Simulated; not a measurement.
This run works on a generated trial structure, not on a known crystal.

Input and command of a plane-wave DFT calculation:

```yaml
crystal:
  lattice:
    - [-2.72502066, 2.72502066, 3.57153458]
    - [2.72502066, -2.72502066, 3.57153458]
    - [2.72502066, 2.72502066, -3.57153458]
  atoms:
    - { symbol: Dy, position: [0.25, 0.75, 0.5] }
    - { symbol: Dy, position: [0.23574237, 0.23574237, 0.0] }
    - { symbol: Dy, position: [0.76425763, 0.76425763, 0.0] }
    - { symbol: Al, position: [0.75, 0.25, 0.5] }
    - { symbol: C, position: [0.5, 0.5, 0.0] }
basis:
  ecutwfc: 630
kpoints:
  mp_grid: { grid: [4, 4, 4] }
hamiltonian:
  xc: pbe
  pseudopotentials:
    kind: paw
    paw: { Dy: "pseudopotentials/pbe/nc/lanthanide_3plus/Dy.nc.paw" }
scf:
  occupations: { method: gaussian, width: 0.2 }
  lower_state_search: "off"
output:
  forces: true
  stress: true
  eigenvalues: true
relax:
  adjacent_minimum: "off"
  f_tol: 0.08
  max_steps: 16
  cell: { stress_tol: 0.8 }
```

```bash
dft run input.yaml --threads 1 --pin off --max-ram 2816MiB --backend cpu --events-out ev --progress --plain --runs-dir out
```

Processor: Intel(R) Xeon(R) Processor @ 2.50GHz (Skylake/Cascade Lake), 1 thread, on a host shared with other jobs.

Estimate time, memory and problem size.

About 120 s, peak memory 0.43 GiB. It solves 25 bands at 13 k points (after reduction by symmetry) with about 5111 plane waves (on the last cell), in 53 SCF iterations over 8 ionic steps.

With its 4f electrons in the core of a norm-conserving potential, the lanthanide is trivalent by construction, without f bands, f moments or other valences.
